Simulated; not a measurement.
Here is a calculation.

input.yaml

```yaml
crystal:
  lattice:
    - [0.0, 2.82125339, 2.82125339]
    - [2.82125339, 0.0, 2.82125339]
    - [2.82125339, 2.82125339, 0.0]
  atoms:
    - { symbol: Al, position: [0.5, 0.5, 0.5] }
    - { symbol: P, position: [0.0, 0.0, 0.0] }
hamiltonian:
  xc: pbe
  pseudopotentials: { kind: paw }
kpoints:
  mp_grid: { grid: [8, 8, 8] }
scf:
  occupations: { method: fermi_dirac, width: 0.05 }
output:
  forces: true
  stress: true
  eigenvalues: true
relax:
  f_tol: 0.01
  max_steps: 40
  cell: { stress_tol: 0.05 }
```

Potentials or basis: built-in PAW.

The run is started by

```bash
$ dft run input.yaml --threads 2 --pin off --max-ram 5632MiB --backend cpu --events-out ev --progress --plain --runs-dir out
```

Task: What does it give for the band gap on the k mesh?

Result: None (metal or under the smearing width).

Task: What does it give for the space group after relaxing (to 0.05 Å)?

Result: Fm-3m (No. 225).

The path:
| step | energy change (eV) | largest force (eV/Å) | volume (Å³) |
| --- | --- | --- | --- |
| 1 | 0.0000 | 0.0000 | 44.91 |
| 2 | -0.5699 | 0.0000 | 38.66 |
| 3 | -0.8354 | 0.0000 | 33.01 |
| 4 | -0.8369 | 0.0000 | 32.51 |
| 5 | -0.8370 | 0.0000 | 32.61 |
| 6 | -0.8363 | 0.0000 | 32.61 |

Caveat: the volume moved by over 15 %; the plane-wave basis is chosen anew once the cell has moved, so the energies of steps on either side of that aren't comparable.

The PBE cell relaxation behind this (2 atoms in its input) took 1.1 s on 2 threads of AMD EPYC 9R45 (Zen 5), with a peak memory of 0.36 GiB. The host was shared with other jobs. The program was a development build.
